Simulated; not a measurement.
Zincblende LuBi, relaxed with r2SCAN in a PAW code. It is cubic, F-43m (No. 216); conventional cell a = 6.925 Å, 41.51 Å³ an atom. Around Lu lie 4 Bi at 3.00 Å; around Bi lie 4 Lu at 3.00 Å.

The axes x, y and z are those of this cell:
```
CELL_PARAMETERS angstrom
0.00000 3.46236 3.46236
3.46236 0.00000 3.46236
3.46236 3.46236 0.00000
ATOMIC_POSITIONS crystal
Lu 0.00000 0.00000 0.00000
Bi 0.25000 0.25000 0.25000
```

Unstrained: r2SCAN gives a direct gap of 1.814 eV at X. The HSE06 gap is direct at X: 2.138 eV. Meshes: r2SCAN 6×6×6, HSE06 4×4×4. Strains are changes of length per length, and xy shears are angles. After each strain the atoms were relaxed again with r2SCAN within the symmetry that the strain leaves, so tilts or polar shifts that break it weren't tested; points keep the names that they have in the unstrained zone. Under uniaxial strain the other axes carry as much stress as the strained one: the cell is very soft in shear and may be mechanically unstable. All values are calculated for a non-magnetic cell, which may be hypothetical.

(1) Apply uniaxial -5.59 % along z, other directions held. How far does the gap move, against the unstrained cell?

(2) Estimate what xy shear, engineering strain (angle) -1.76 % does to the gap.

Results:

(1) r2SCAN: the gap goes from 1.814 to 1.608 eV (-0.206 eV). The r2SCAN energy rises by 17.0 meV an atom.

(2) r2SCAN: the gap goes from 1.814 to 1.748 eV (-0.066 eV). HSE06: the gap goes from 2.138 to 2.067 eV (-0.071 eV). The r2SCAN energy rises by 0.3 meV an atom.

Spin-orbit coupling is left out; in compounds of Pb, Bi, Tl or Hg it can lower a gap by up to about 1 eV, split its edges or invert the bands.

The meshes of the hybrids are coarse, so their gaps aren't converged to the digits shown.

Wall-clock times with 2 atoms in the input: r2SCAN single point (3 runs), 11 to 13 s each; HSE06 single point (2 runs), 1.7 to 1.9 min each. They ran on 2 to 4 threads (processor not recorded). Launch command of the longest: `dft run input.yaml --threads 4 --pin off --max-ram 3686MiB --backend cpu --events-out ev --progress --plain --runs-dir out`. The times give a sense of scale, and aren't a controlled comparison. The program was a development build.
